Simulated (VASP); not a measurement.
Input and output of a VASP PBE single-point calculation on CuI (strained wurtzite)

INCAR

```
NSW = 0
NBANDS = 26
LASPH = .TRUE.
ENCUT = 520
ISIF = 2
GGA = PE
LWAVE = .FALSE.
LREAL = .FALSE.
SIGMA = 0.02
LELF = .TRUE.
ISMEAR = -1
LCHARG = .TRUE.
PREC = Accurate
NELM = 120
IBRION = -1
EDIFF = 1E-7
```

KPOINTS

```
KPOINTS created by Atomic Simulation Environment
0
Gamma
12 12 4
0 0 0
```

KPOINTS_OPT

```
special points
6
Reciprocal
0.0000000000 0.0000000000 0.0000000000 1
0.5000000000 0.0000000000 0.0000000000 1
0.3333333333 0.3333333333 0.0000000000 1
0.0000000000 0.0000000000 0.5000000000 1
0.5000000000 0.0000000000 0.5000000000 1
0.3333333333 0.3333333333 0.5000000000 1
```

POSCAR

```
Cu I
 1.0000000000000000
     4.2464565657711173    0.0000000000000000    0.0000000000000000
    -2.1232282828855586    3.6775392620250127    0.0000000000000000
     0.0000000000000000    0.0000000000000000    7.1055669732000002
 Cu  I
   2   2
Cartesian
  0.0000000000000000  2.4516928413500083  0.0217028213230281
  2.1232282828855586  1.2258464206750042  3.5744863079230278
  0.0000000000000000  2.4516928413500083  2.6428847936269717
  2.1232282828855586  1.2258464206750042  6.1956682802269718
```

VASP ran with the recommended PBE PAW datasets (36 valence electrons in the cell).

Command

```
mpirun -np 1 vasp_std
```

OSZICAR

```
N       E                     dE             d eps       ncg     rms          rms(c)
DAV:   1     0.275344710616E+03    0.27534E+03   -0.15008E+04  2964   0.150E+03
DAV:   2     0.153294278546E+02   -0.26002E+03   -0.24718E+03  2976   0.311E+02
DAV:   3    -0.102051019580E+02   -0.25535E+02   -0.25006E+02  3956   0.120E+02
DAV:   4    -0.114952209011E+02   -0.12901E+01   -0.12862E+01  3966   0.239E+01
DAV:   5    -0.115508915526E+02   -0.55671E-01   -0.55661E-01  4680   0.466E+00    0.740E+00
DAV:   6    -0.113882658787E+02    0.16263E+00   -0.69508E+00  3628   0.543E+01    0.467E+00
DAV:   7    -0.111093188877E+02    0.27895E+00   -0.17224E+00  3268   0.337E+01    0.242E+00
DAV:   8    -0.111183119649E+02   -0.89931E-02   -0.11511E-01  4586   0.390E+00    0.833E-01
DAV:   9    -0.111089896298E+02    0.93223E-02   -0.41092E-02  4096   0.462E+00    0.271E-01
DAV:  10    -0.111094110402E+02   -0.42141E-03   -0.22819E-03  3432   0.302E-01    0.127E-01
DAV:  11    -0.111093896472E+02    0.21393E-04   -0.13526E-03  4074   0.814E-01    0.444E-02
DAV:  12    -0.111093909854E+02   -0.13382E-05   -0.12416E-04  4708   0.126E-01    0.410E-02
DAV:  13    -0.111093889799E+02    0.20055E-05   -0.83081E-06  4112   0.405E-02    0.192E-02
DAV:  14    -0.111093881568E+02    0.82309E-06   -0.16122E-05  4576   0.857E-02    0.455E-03
DAV:  15    -0.111093886044E+02   -0.44758E-06   -0.24862E-06  3294   0.976E-03    0.825E-03
DAV:  16    -0.111093884917E+02    0.11271E-06   -0.80958E-08  2212   0.527E-03    0.451E-03
DAV:  17    -0.111093884879E+02    0.37880E-08   -0.35475E-07  2726   0.347E-03
   1 F= -.11109388E+02 E0= -.11109388E+02  d E =-.367047E-11
       N       E                     dE             ncg
DAV:   1     0.598921191987E+04   -0.28679E+04      312
DAV:   2     0.443869710225E+04   -0.15505E+04      312
DAV:   3     0.427215560911E+04   -0.16654E+03      432
DAV:   4     0.426425781784E+04   -0.78978E+01      412
DAV:   5     0.426394414309E+04   -0.31367E+00      462
DAV:   6     0.426393962150E+04   -0.45216E-02      452
DAV:   7     0.426393957653E+04   -0.44964E-04      430
DAV:   8     0.426393957529E+04   -0.12444E-05      444
DAV:   9     0.426393957527E+04   -0.17887E-07      302
```

From OUTCAR

```
k-points           NKPTS =     57   k-points in BZ     NKDIM =     57   number of bands    NBANDS=     26

   NELECT =      36.0000    total number of electrons

   dimension x,y,z NGX =    32 NGY =   32 NGZ =   54
   dimension x,y,z NGXF=    64 NGYF=   64 NGZF=  108

  energy-cutoff  :      520.00
  volume of cell :      110.96
      direct lattice vectors                 reciprocal lattice vectors
     4.246456566  0.000000000  0.000000000     0.235490458  0.135960479  0.000000000
    -2.123228283  3.677539262  0.000000000     0.000000000  0.271920958  0.000000000
     0.000000000  0.000000000  7.105566973     0.000000000  0.000000000  0.140734723

 k-points in reciprocal lattice and weights: KPOINTS created by Atomic Simulation Env
   0.00000000  0.00000000  0.00000000       0.002
   0.08333333  0.00000000  0.00000000       0.010
   0.16666667 -0.00000000  0.00000000       0.010
   0.25000000 -0.00000000  0.00000000       0.010
   0.33333333 -0.00000000  0.00000000       0.010
   0.41666667 -0.00000000  0.00000000       0.010
   0.50000000 -0.00000000  0.00000000       0.005
   0.08333333  0.08333333  0.00000000       0.010
   ...

 E-fermi :   4.9007

 k-point     1 :       0.0000    0.0000    0.0000
  band No.  band energies     occupation
      1      -9.5560      2.00000
      2      -9.0251      2.00000
      3      -1.1722      2.00000
      4       0.7697      2.00000
      5       0.8798      2.00000
      6       0.8798      2.00000
      7       0.8993      2.00000
      8       0.8993      2.00000
      9       2.5547      2.00000
     10       2.5547      2.00000
     11       2.6474      2.00000
     12       2.6474      2.00000
     13       2.6493      2.00000
     14       3.7775      2.00000
     15       3.7775      2.00000
     16       4.3890      2.00000
     17       4.4837      2.00000
     18       4.4837      2.00000
     19       5.6561      0.00000
     20       6.6572      0.00000
     21       9.3535      0.00000
     22       9.4095      0.00000
     23       9.4095      0.00000
     24      10.5148      0.00000
     25      10.5148      0.00000
     26      12.2593      0.00000

 k-point     2 :       0.0833    0.0000    0.0000
  band No.  band energies     occupation
      1      -9.5257      2.00000
      2      -9.0071      2.00000
      3      -1.1262      2.00000
      4       0.7508      2.00000
      5       0.7742      2.00000
      6       0.7991      2.00000
      7       0.8655      2.00000
      8       0.9046      2.00000
      9       2.5412      2.00000
     10       2.5528      2.00000
     11       2.6092      2.00000
     12       2.6509      2.00000
     13       2.6851      2.00000
     14       3.6043      2.00000
     15       3.7079      2.00000
     16       4.1994      2.00000
     17       4.3501      2.00000
     18       4.4387      2.00000
     19       6.0160      0.00000
     20       6.9486      0.00000
     21       9.1680      0.00000
     22       9.4997      0.00000
     23       9.5132      0.00000
     24      10.3824      0.00000
     25      10.7054      0.00000
     26      11.8207      0.00000

 k-point     3 :       0.1667   -0.0000    0.0000
  band No.  band energies     occupation
      1      -9.4394      2.00000
      2      -8.9586      2.00000
      3      -0.9965      2.00000
      4       0.4177      2.00000
      5       0.5092      2.00000
      6       0.7869      2.00000
      7       0.8399      2.00000
      8       0.9039      2.00000
      9       2.5048      2.00000
     10       2.5530      2.00000
     11       2.5733      2.00000
     12       2.6589      2.00000
     13       2.7196      2.00000
     14       3.2846      2.00000
     15       3.5358      2.00000
     16       3.7836      2.00000
     17       4.2140      2.00000
     18       4.3146      2.00000
     19       6.6090      0.00000
     20       7.4423      0.00000
     21       8.9057      0.00000
     22       9.6470      0.00000
     23       9.7479      0.00000
     24      10.4137      0.00000
     25      11.0969      0.00000
     26      11.2338      0.00000

 k-point     4 :       0.2500   -0.0000    0.0000
  band No.  band energies     occupation
      1      -9.3118      2.00000
      2      -8.8949      2.00000
      3      -0.8208      2.00000
      4       0.0001      2.00000
      5       0.1298      2.00000
      6       0.7871      2.00000
      7       0.8121      2.00000
      8       0.8917      2.00000
      9       2.4662      2.00000
     10       2.5413      2.00000
     11       2.5655      2.00000
     12       2.6690      2.00000
     13       2.7558      2.00000
     14       3.0210      2.00000
     15       3.3308      2.00000
     16       3.4359      2.00000
     17       3.9969      2.00000
     18       4.1457      2.00000
     19       7.0747      0.00000
     20       7.5145      0.00000
     21       9.0019      0.00000
     22       9.4924      0.00000
     23       9.9183      0.00000
     24      10.8404      0.00000
     25      11.2518      0.00000
     26      11.5311      0.00000

 k-point     5 :       0.3333   -0.0000    0.0000
  band No.  band energies     occupation
      1      -9.1678      2.00000
      2      -8.8383      2.00000
      3      -0.7606      2.00000
      4      -0.3258      2.00000
      5      -0.1396      2.00000
      6       0.7536      2.00000
      7       0.7872      2.00000
      8       0.8721      2.00000
      9       2.4548      2.00000
     10       2.5133      2.00000
     11       2.5940      2.00000
     12       2.6814      2.00000
     13       2.7891      2.00000
     14       2.8538      2.00000
     15       3.1465      2.00000
     16       3.1465      2.00000
     17       3.7456      2.00000
     18       3.9776      2.00000
     19       7.2868      0.00000
     20       7.3882      0.00000
     21       8.8334      0.00000
     22       9.6062      0.00000
     23       9.9324      0.00000
     24      11.2050      0.00000
     25      11.5270      0.00000
     26      12.3432      0.00000

 k-point     6 :       0.4167   -0.0000    0.0000
  band No.  band energies     occupation
      1      -9.0433      2.00000
      2      -8.8094      2.00000
      3      -0.9272      2.00000
      4      -0.5661      2.00000
      5      -0.0349      2.00000
      6       0.6749      2.00000
      7       0.7699      2.00000
      8       0.8541      2.00000
      9       2.4927      2.00000
     10       2.4955      2.00000
     11       2.6299      2.00000
     12       2.6943      2.00000
     13       2.7388      2.00000
     14       2.8363      2.00000
     15       2.9055      2.00000
     16       3.0153      2.00000
     17       3.5455      2.00000
     18       3.8532      2.00000
     19       7.2544      0.00000
     20       7.3759      0.00000
     21       8.5853      0.00000
     22       9.8846      0.00000
     23       9.9534      0.00000
     24      11.0384      0.00000
     25      11.8634      0.00000
     26      13.2936      0.00000

 k-point     7 :       0.5000   -0.0000    0.0000
  band No.  band energies     occupation
      1      -8.9890      2.00000
      2      -8.8061      2.00000
      3      -1.0145      2.00000
      4      -0.6594      2.00000
      5       0.0749      2.00000
      6       0.6137      2.00000
      7       0.7637      2.00000
      8       0.8468      2.00000
      9       2.4867      2.00000
     10       2.5555      2.00000
     11       2.6486      2.00000
     12       2.7004      2.00000
     13       2.7171      2.00000
     14       2.7343      2.00000
     15       2.8751      2.00000
     16       2.9651      2.00000
     17       3.4694      2.00000
     18       3.8068      2.00000
     19       7.2320      0.00000
     20       7.3690      0.00000
     21       8.4909      0.00000
     22       9.8603      0.00000
     23      10.2145      0.00000
     24      10.8462      0.00000
     25      11.8988      0.00000
     26      13.3175      0.00000

 k-point     8 :       0.0833    0.0833    0.0000
  band No.  band energies     occupation
      1      -9.4673      2.00000
      2      -8.9739      2.00000
      3      -1.0380      2.00000
      4       0.5438      2.00000
      5       0.5843      2.00000
      6       0.7824      2.00000
      7       0.8690      2.00000
      8       0.8781      2.00000
      9       2.5210      2.00000
     10       2.5427      2.00000
     11       2.5876      2.00000
     12       2.6555      2.00000
     13       2.7106      2.00000
     14       3.3832      2.00000
     15       3.5606      2.00000
     16       3.9056      2.00000
     17       4.2611      2.00000
     18       4.3361      2.00000
     19       6.4668      0.00000
     20       7.3745      0.00000
     21       8.9085      0.00000
     22       9.6080      0.00000
     23       9.7223      0.00000
     24      10.2563      0.00000
     25      11.0331      0.00000
     26      11.5521      0.00000

 ...

  Total        0.5082532      0.5082532      0.0101864      0.0000000      0.0000000      0.0000000
  in kB        7.3385119      7.3385119      0.1470786      0.0000000      0.0000000      0.0000000
  external PRESSURE =       4.9413674 kB  Pullay stress =       0.0000000 kB

 POSITION                                       TOTAL-FORCE (eV/Angst)
 -----------------------------------------------------------------------------------
      0.00000      2.45169      0.02170        -0.000000      0.000000     -0.006209
      2.12323      1.22585      3.57449         0.000000     -0.000000     -0.006209
      0.00000      2.45169      2.64288         0.000000      0.000000      0.006209
      2.12323      1.22585      6.19567         0.000000     -0.000000      0.006209
 -----------------------------------------------------------------------------------
    total drift:                               -0.000000     -0.000001     -0.003763

  FREE ENERGIE OF THE ION-ELECTRON SYSTEM (eV)
  ---------------------------------------------------
  free  energy   TOTEN  =       -11.1093884879 eV

  energy  without entropy=      -11.1093884879  energy(sigma->0) =      -11.10938849
```

```yaml
gap_between_bands_v_and_c: 1.17 eV
least_direct_gap: 1.17 eV
pressure: 0.5 GPa
```

Band v is the last that the valence electrons fill when counted band by band, and c is the next.

The run took about 2.9 min on one core of a shared host (Intel Xeon Platinum 8488C) and held 0.38 GiB at most.
